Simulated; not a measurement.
Relaxed sheet of V2N (a trial structure of the M2X type), cell area A = 7.120 Å²:

```
V N
1.0
     2.86735    0.00000    0.00000
    -1.43367    2.48319    0.00000
     0.00000    0.00000   30.00000
V N
2 1
Direct
  0.33333 0.66667 0.53480
  0.66667 0.33333 0.46520
  0.00000 0.00000 0.50000
```

The calculation used DFT PBE+D3(BJ), scalar-relativistic, plane waves, PAW. Plane waves to 420 eV, a k mesh through Γ of 18×18×1 on the computed 3-atom cell and Gaussian smearing (0.10 eV); no spin polarisation. No periodic images along c.

Under biaxial strain, atoms relaxed, stress positive in compression; ΔE is the free energy at this smearing, of which the stress is the derivative:

| strain (%) | σxx (N/m) | σyy (N/m) | ΔE (meV/cell) | thickness (Å) |
| --- | --- | --- | --- | --- |
| -2 | 4.347 | 4.347 | 38.93 | 2.149 |
| +2 | -4.072 | -4.072 | 38.01 | 2.039 |

Problem. Which in-plane elastic constants follow from the stresses?

Solution. With εxx = εyy = ε the tension along x is (C11 + C12)ε. The central difference gives C11 + C12 = (4.347 − (-4.072))/0.04 = 210.5 N/m and C22 + C12 = 210.5 N/m. The layer modulus for a change of area, (C11 + C22 + 2C12)/4, is 105.2 N/m.

Problem. Do the energies agree?

Solution. The second difference [ΔE(−ε) + ΔE(+ε)]/(A·ε²) = (38.93 + 38.01) meV/(7.120 Å² × 0.0004) × 16.02 N/m per eV/Å² = 432.8 N/m should equal C11 + C22 + 2C12 = 420.9 N/m; they differ by 2.8 %, so the constants are uncertain by about that much (finite strain steps and the basis changing with the cell). The stress in compression and in tension differ in size because of the third-order constants.

Problem. The unstrained thickness between the outer atoms is 2.088 Å. How does it respond?

Solution. d ln t/dε = (2.039 − 2.149)/(2.088 × 0.04) = -1.32: the sheet thins as it is stretched, as its bonds turn towards the plane.

Spin polarisation was left out, and a magnetic state may lie lower.

Cost: 6 runs of about 4.8 core-minutes in all, on Arm Neoverse V2 (shared hosts).

The sheet resists a uniform change of area with a layer modulus of 105.2 N/m, and it pushes back harder in compression than it pulls in tension. This is the usual anharmonicity of bonds, whose short-range repulsion rises faster than their attraction falls off. The stiffness probably comes mainly from the strong V–N bonds, in which N 2p states mix with V 3d states. Vanadium is in a low formal oxidation state here and keeps d electrons that can add metallic V–V bonding, though the elastic data cannot separate the two contributions.

The thinning under tension is not pure bond rotation. With V–N bonds of fixed length, this geometry would have to flatten considerably more than it does, so the bonds also lengthen as they tilt, and the strain is shared between angles and lengths. The equal stresses along x and y follow from the threefold symmetry of the sheet. Equal biaxial strain fixes only the sum C11 + C12, so Young's modulus, the in-plane Poisson ratio and resistance to shear remain undetermined.
